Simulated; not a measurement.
System: ZnO (zinc blende type), 2 atoms in the cell.

```yaml
crystal:
  lattice:
    - [0.00000, 2.31000, 2.31000]
    - [2.31000, 0.00000, 2.31000]
    - [2.31000, 2.31000, 0.00000]
  atoms:
    - { symbol: Zn, position: [0.00000, 0.00000, 0.00000] }
    - { symbol: O, position: [0.25000, 0.25000, 0.25000] }
```
Lattice in Å, positions in fractions of it.

Method: PBE, plane waves, PAW datasets (generated soft set 1) (development build).

Cutoff 420 eV; k-mesh 8×8×8 Γ-centred; Fermi–Dirac smearing of 0.1 eV; no spin polarisation.

Problem. How large is the gap on this mesh, is it direct, and where do the band edges lie (fractions of the reciprocal vectors of this cell)?

Solution. 0.64 eV, direct at (0.000, 0.000, 0.000).

Problem. List the levels near the gap at (0.000, 0.000, 0.000), (0.000, 0.000, 0.375), (0.000, 0.125, 0.250), (0.000, 0.125, 0.375), (0.000, 0.125, -0.375), in eV from the top of the valence band (v1 is the highest filled band, c1 the lowest empty one).

Solution. 
```json
{"k": "(0.000, 0.000, 0.000)", "v4": "-4.41", "v3": "0.00", "v2": "0.00", "v1": "0.00", "c1": "0.64", "c2": "13.24", "c3": "13.24"}
{"k": "(0.000, 0.000, 0.375)", "v4": "-4.36", "v3": "-3.46", "v2": "-0.65", "v1": "-0.65", "c1": "4.63", "c2": "8.54", "c3": "13.13"}
{"k": "(0.000, 0.125, 0.250)", "v4": "-4.37", "v3": "-1.88", "v2": "-0.59", "v1": "-0.52", "c1": "3.19", "c2": "10.67", "c3": "12.87"}
{"k": "(0.000, 0.125, 0.375)", "v4": "-4.34", "v3": "-3.05", "v2": "-0.87", "v1": "-0.85", "c1": "4.62", "c2": "9.08", "c3": "12.19"}
{"k": "(0.000, 0.125, -0.375)", "v4": "-4.30", "v3": "-3.73", "v2": "-1.27", "v1": "-0.76", "c1": "5.55", "c2": "8.20", "c3": "11.70"}
```

This cubic structure is a model: it isn't the usual form of the substance at ambient conditions, and such phases are metastable or hypothetical. Semilocal functionals give gaps that mostly lie well below measured ones.
